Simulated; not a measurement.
One element of this relaxed crystal is hidden as X:

```
cell (Å)
  3.576 0.000 0.000
  0.000 3.576 0.000
  0.000 0.000 3.576
  X 0.5000 0.5000 0.5000
  Pb 0.0000 0.0000 0.0000
```

All-electron LAPW under PBE, scalar-relativistic and without spin polarisation, finds it within 0.03 GPa of zero pressure, with a formation energy of -0.27 eV/atom from the elements, no gap. The structure needn't be the ground state.

Question: Which element is X?

Answer: Li, which makes the crystal LiPb. Other candidates weren't computed, and some may come near.

Run times: of two timed runs behind this (inputs of 2 atoms), the shorter took 3.6 s of wall time and the longer 21 s, on one thread of Arm Neoverse V1. The hosts were shared with other jobs. The program was a development build.
